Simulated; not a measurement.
Rocksalt SnS: a single-point calculation (r2SCAN). The cell was relaxed with r2SCAN and then strained (uniaxial +4.9 % along x, other directions held), with the atoms relaxed again with r2SCAN; k points keep the names of the unstrained zone.

Input file:
```yaml
crystal:
  lattice:
    - [0.0, 2.9035652234, 2.9035652234]
    - [3.0458399193, 0.0, 2.9035652234]
    - [3.0458399193, 2.9035652234, 0.0]
  atoms:
    - { symbol: Sn, position: [0.0, 0.0, 0.0] }
    - { symbol: S, position: [0.5, 0.5, 0.5] }
kpoints:
  mp_grid: { grid: [8, 8, 8] }
  band_path:
    path:
      - [0.0, 0.0, 0.0]
      - [0.5, 0.0, 0.5]
      - [0.625, 0.25, 0.625]
      - [0.375, 0.375, 0.75]
      - [0.5, 0.5, 0.5]
      - [0.5, 0.25, 0.75]
      - [0.5, 0.475, 0.525]
    npoints: 1
hamiltonian:
  xc: r2scan
scf:
  occupations: { method: fermi_dirac, width: 0.02 }
  n_extra_bands: 4
output:
  forces: true
  stress: true
  eigenvalues: true
```

Main lines of the log:
```
scf.n_extra_bands = 4 over 10 filled bands (N_el = 20.0): the run solves 14 bands
Functional definition: r2SCAN
Crystal: 2 atoms, lattice volume = 51.357 Å³
Basis set: ecut = 500 eV, 1307 PW (Γ)
Symmetry: 16 space group operations
Space group: I4/mmm (ITA 139)
k-points: 59 of 512
SCF 1 converged in 7 iterations: F = -6945.199551 eV  dr2 = 1.11e-8
SCF converged after 7 iterations
Free energy (F): -6945.199551 eV
Fermi energy:    8.292082 eV
--- Forces (eV/Å), atoms counted from 1 ---
  atom   1  Sn      0.00000      0.00000      0.00000
  atom   2  S       0.00000      0.00000      0.00000
--- Stress (GPa, compression-positive) ---
       -5.157722       0.000000       0.000000
        0.000000      -0.811059       0.000000
        0.000000       0.000000      -0.811059
  P = ⅓ Tr σ = -2.2599 GPa (-22.599 kbar)
```

Levels at the listed points, from bands.tsv (eV from the Fermi energy, bands near the gap, counted from 0):
```tsv
# k_distance	band_5	band_6	band_7	band_8	band_9	band_10	band_11	band_12	band_13
# fermi_ev = 8.292082
# [0, 0, 0] at k_distance = 0.000000
# [0.5, 0, 0.5] at k_distance = 1.081978
# [0.625, 0.25, 0.625] at k_distance = 1.455687
# [0.375, 0.375, 0.75] at k_distance = 2.097793
# [0.5, 0.5, 0.5] at k_distance = 2.755309
# [0.5, 0.25, 0.75] at k_distance = 3.520383
# [0.5, 0.475, 0.525] at k_distance = 4.208949
# levels_relative_to = fermi_ev
0.000	-14.750	-5.365	-3.204	-3.204	-2.796	3.769	4.853	4.853	5.748
1.082	-13.361	-6.430	-6.207	-4.673	-4.148	3.022	4.494	5.468	5.589
1.456	-13.395	-7.529	-5.812	-3.947	-3.080	2.652	3.564	4.915	5.463
2.098	-13.395	-7.529	-5.812	-3.947	-3.080	2.652	3.564	4.915	5.463
2.755	-13.733	-8.712	-2.877	-2.806	-0.168	0.168	1.096	1.317	8.290
3.520	-13.339	-7.248	-5.541	-5.541	-1.814	1.319	4.431	4.431	7.377
4.209	-13.724	-8.692	-2.937	-2.901	-0.136	-0.068	1.178	1.649	8.177
```
In order the rows are Γ, X, U, K, L, W, (1/2, 0.475, 0.525).

r2SCAN shows no clear gap: PBE's bands cross or nearly cross beside k = (1/2, 0.475, 0.525), and the 0.07 eV read at that one point says little, since a crossing moves with the functional. The mean pressure at these positions is -2.26 GPa, compression counted positive.

These are computed values for a spin-unpolarised cell that may be hypothetical; none is a measurement.

Spin-orbit coupling is left out, which matters wherever the heavy atoms make up the band edges.

Cost: the r2SCAN single point behind this (2 atoms in its input) took 2.1 s (wall time) on 4 threads (processor not recorded). The program was a development build.
